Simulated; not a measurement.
Bi started on a Si site next to a Si vacancy in β-Si3N4, 41 atoms, charge 0

Theory: DFT, PBEsol, PAW, plane waves.

Command:

```sh
dft run in.yaml --threads 7 --pin off --max-ram 13300MiB --runs-dir r --events-out ev --progress --plain
```

The input less its lattice and atoms (starting moments on atoms near the defect: 1 μB in all):

```yaml
crystal:
  symmetry: { detect: false }
kpoints:
  mp_grid: { grid: [1, 1, 1], shift: [0.25, 0.25, 0.25] }
hamiltonian:
  xc: pbesol
magnetization:
  spin_polarized: true
scf:
  occupations: { method: fermi_dirac, width: 0.01 }
relax:
  f_tol: 0.03
  max_steps: 80
  escape_saddle: false
  adjacent_minimum: "off"
output:
  forces: true
  eigenvalues: true
  populations: true
```

Start:

```
Si Bi N
1.0
     7.62472    0.00000    0.00000
    -3.81236    6.60320    0.00000
     0.00000    0.00000    8.73130
Si Bi N
16 1 24
Direct
  0.17222 0.76349 0.08518
  0.16955 0.76663 0.41421
  0.17610 0.77124 0.75223
  0.23854 0.41066 0.75095
  0.59383 0.82529 0.08613
  0.59688 0.82616 0.41573
  0.58797 0.82651 0.75289
  0.82293 0.23018 0.24995
  0.82435 0.23538 0.58055
  0.82314 0.23068 0.91596
  0.76881 0.59084 0.24868
  0.76362 0.59247 0.58122
  0.77004 0.59882 0.91281
  0.40663 0.17228 0.24851
  0.40452 0.17215 0.58308
  0.40586 0.17782 0.91859
  0.23123 0.40548 0.41757
  0.32610 0.66302 0.08141
  0.32908 0.65734 0.41326
  0.33346 0.66356 0.74981
  0.66907 0.33491 0.25549
  0.66894 0.33161 0.58172
  0.66359 0.33272 0.92232
  0.32985 0.03074 0.08087
  0.32867 0.02927 0.42074
  0.32786 0.02964 0.75096
  0.96614 0.30133 0.08362
  0.97114 0.30295 0.41588
  0.97565 0.30510 0.75037
  0.69737 0.67229 0.08337
  0.69664 0.67176 0.41786
  0.69620 0.66803 0.74753
  0.66793 0.97110 0.24896
  0.67023 0.96857 0.58444
  0.67021 0.96724 0.91742
  0.02438 0.70004 0.25016
  0.03145 0.69921 0.58396
  0.02102 0.69510 0.91535
  0.29723 0.32724 0.24772
  0.29988 0.33534 0.58522
  0.29435 0.32820 0.91542
```

Steps:

```json
{"step": "start", "energy less the first (eV)": "0.000", "largest force component (eV/Å)": "20.423"}
{"step": "1", "energy less the first (eV)": "-7.107", "largest force component (eV/Å)": "5.091"}
{"step": "2", "energy less the first (eV)": "-8.619", "largest force component (eV/Å)": "1.166"}
{"step": "3", "energy less the first (eV)": "-8.972", "largest force component (eV/Å)": "0.628"}
{"step": "4", "energy less the first (eV)": "-9.099", "largest force component (eV/Å)": "0.338"}
{"step": "5", "energy less the first (eV)": "-9.144", "largest force component (eV/Å)": "0.244"}
{"step": "6", "energy less the first (eV)": "-9.179", "largest force component (eV/Å)": "0.243"}
{"step": "7", "energy less the first (eV)": "-9.187", "largest force component (eV/Å)": "0.156"}
{"step": "8", "energy less the first (eV)": "-9.192", "largest force component (eV/Å)": "0.121"}
{"step": "9", "energy less the first (eV)": "-9.194", "largest force component (eV/Å)": "0.050"}
{"step": "10", "energy less the first (eV)": "-9.195", "largest force component (eV/Å)": "0.019"}
```

A structure on the way, about -8.62 eV from the start:

```
Si Bi N
1.0
     7.62472    0.00000    0.00000
    -3.81236    6.60320    0.00000
     0.00000    0.00000    8.73130
Si Bi N
16 1 24
Direct
  0.16968 0.75560 0.08346
  0.16749 0.77838 0.41670
  0.17159 0.76549 0.75132
  0.23127 0.40614 0.76487
  0.59561 0.82300 0.08346
  0.60414 0.83781 0.41777
  0.59086 0.82551 0.75276
  0.81769 0.22977 0.24523
  0.81981 0.23357 0.58885
  0.82690 0.23228 0.91820
  0.76456 0.59124 0.24877
  0.76394 0.59402 0.58452
  0.76747 0.59395 0.91579
  0.40666 0.16871 0.24251
  0.40748 0.16993 0.58908
  0.40530 0.17411 0.91926
  0.24260 0.40280 0.40009
  0.33526 0.66690 0.07975
  0.34310 0.69898 0.41315
  0.33168 0.66459 0.75048
  0.66464 0.33393 0.25278
  0.66527 0.33455 0.58724
  0.66543 0.33154 0.91806
  0.33183 0.01858 0.08010
  0.32631 0.03766 0.41871
  0.33042 0.02473 0.75300
  0.96308 0.31351 0.08491
  0.94394 0.29265 0.41711
  0.97042 0.30261 0.75150
  0.70349 0.67237 0.08334
  0.69328 0.66895 0.41815
  0.69781 0.66936 0.75034
  0.66941 0.97018 0.24857
  0.66975 0.97162 0.58747
  0.67168 0.96861 0.91659
  0.02507 0.70031 0.25126
  0.02697 0.69963 0.58369
  0.02488 0.69550 0.91589
  0.30381 0.31567 0.20696
  0.30669 0.32636 0.60604
  0.29543 0.32124 0.92039
```

End:

```
Si Bi N
1.0
     7.62472    0.00000    0.00000
    -3.81236    6.60320    0.00000
     0.00000    0.00000    8.73130
Si Bi N
16 1 24
Direct
  0.16451 0.73960 0.08373
  0.16699 0.78309 0.41843
  0.17153 0.75956 0.75083
  0.23124 0.40173 0.76852
  0.59891 0.82778 0.08457
  0.60830 0.84753 0.42027
  0.59511 0.82735 0.75421
  0.81705 0.23878 0.24954
  0.82998 0.24082 0.58892
  0.82789 0.23506 0.91757
  0.76427 0.59533 0.24975
  0.76250 0.59304 0.58565
  0.76478 0.59040 0.91691
  0.40022 0.16070 0.23338
  0.40773 0.17448 0.58793
  0.40341 0.15997 0.91539
  0.25921 0.41447 0.38159
  0.34302 0.66772 0.11150
  0.34857 0.71419 0.42801
  0.33484 0.66334 0.76286
  0.65421 0.33484 0.25226
  0.66617 0.33508 0.58592
  0.66332 0.32998 0.91532
  0.34129 0.00368 0.07712
  0.32037 0.04555 0.41280
  0.33940 0.01905 0.74681
  0.95439 0.33516 0.08527
  0.95262 0.30665 0.41665
  0.97306 0.31167 0.75335
  0.70313 0.67184 0.08278
  0.68653 0.66626 0.41726
  0.69804 0.66960 0.75197
  0.68302 0.97755 0.24936
  0.68047 0.97798 0.59034
  0.67900 0.97223 0.91845
  0.02445 0.70131 0.25279
  0.02473 0.70405 0.58431
  0.02632 0.69440 0.91583
  0.25633 0.27089 0.17574
  0.30207 0.32454 0.60497
  0.28366 0.29515 0.91926
```

The run converged.

Time: 78 s of wall time on 7 threads of a Neoverse-V2 processor, on a host shared with other runs; peak host memory 1.2 GiB.

Problem. How much energy did the relaxation gain, and which atom moved most?

Solution. 9.19 eV in 10 steps, from a start with small random displacements; atom 39 (N) moved 0.74 Å, the median atom 0.10 Å (drift of the whole cell removed).

The moment started at 1 μB and ended at 1.0 μB; no other spin state is shown. The program warned that the state may not be the lowest. The one k point has no symmetry partners, which can distort the end along one axis.
